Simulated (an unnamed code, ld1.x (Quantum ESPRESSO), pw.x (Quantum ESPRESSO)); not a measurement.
# vanadium (V): does the PAW potential hold in the solid?

- Element: V
- Generator: ld1.x (Quantum ESPRESSO) 7.5
- Type: PAW
- Functional: PBE
- Relativity: scalar-relativistic
- Frozen core: [Ne]
- Valence charge: 13
- Reference configuration: 3s2 3p6 3d3 4s2 4p0
- Partial waves: 3s (bound): rcut 1.30, rcutus 1.75 bohr; 4s (bound): rcut 1.30, rcutus 1.75 bohr; 3p (bound): rcut 1.40, rcutus 1.80 bohr; 4p (bound, empty): rcut 1.40, rcutus 1.80 bohr; 3d (bound): rcut 1.35, rcutus 1.70 bohr; 3d channel at 0.25 Ry: rcut 1.35, rcutus 1.70 bohr
- Local potential: all-electron potential smoothed inside 1.35 bohr (lloc = -2)
- Core correction: Bessel-smoothed model core inside 1.75 bohr
- Augmentation charge: BESSEL, radius 1.30 bohr

Atomic tests: cutoffs needed: 35 Ry and 55 Ry (the cutoffs (Ry, on a coarse ladder) from which the occupation-weighted sum of valence levels, in a spherical-Bessel basis at the reference potential, stays within 10 and 1 mRy of its value at 400 Ry); ghost test: no extra level below or beside the all-electron valence levels (s, p, d, f tested) (spherical-Bessel basis up to 400 Ry, 20 bohr box); largest excitation error: +7.8 meV (all-electron minus pseudo) for 3s1 3p6 3d3 4s2 4p0, out of 7 test configurations.

Crystal test: bcc V in pw.x 7.5, no spin, 15³ k-points, Fermi–Dirac smearing 0.01 Ry, cutoffs 70/560 Ry. The reference is all-electron LAPW (unnamed code) with the same functional, mesh and smearing; V0 and B0 come from Birch–Murnaghan fits to the pressures at five volumes. Errors are pseudo minus all-electron; Δ is the rms difference of the E(V) curves that follow from these fits, minima aligned, over ±6 % about the mean V0. Mesh and smearing are coarse, so the numbers serve the comparison and aren't converged zero-temperature values; the lattice is a test structure that the element need not adopt.

All-electron: a0 = 3.000 Å (V0 = 13.50 Å³/atom), B0 = 179.4 GPa.

Q: How far does the potential miss the all-electron equation of state?

A: mean pressure error (GPa): -1.41; a0 (Å): 2.992; a0 error (%): -0.26; B0 error (%): +3.6; Δ (meV/atom): 4.1.

```json
{"V (Å³/atom)": "12.758", "P all-electron (GPa)": "11.27", "P pseudo (GPa)": "9.92"}
{"V (Å³/atom)": "13.093", "P all-electron (GPa)": "5.78", "P pseudo (GPa)": "4.40"}
{"V (Å³/atom)": "13.429", "P all-electron (GPa)": "0.92", "P pseudo (GPa)": "-0.49"}
{"V (Å³/atom)": "13.765", "P all-electron (GPa)": "-3.39", "P pseudo (GPa)": "-4.83"}
{"V (Å³/atom)": "14.100", "P all-electron (GPa)": "-7.21", "P pseudo (GPa)": "-8.67"}
```

Q: At the middle volume, how do free energy and pressure move when the wave cutoff is lowered (ecutrho held at 560 Ry)?

A:

```tsv
cutoff (Ry)	shift of F (meV/atom)	shift of P (GPa)
32	+461.6	-24.00
42	+50.0	-0.99
56	+12.2	-0.68
```

The run at the middle volume (120 k-points, 9 iterations) took about 32 s on one core of a shared host (Neoverse-V1, 32 threads, 247 GiB, load 29).
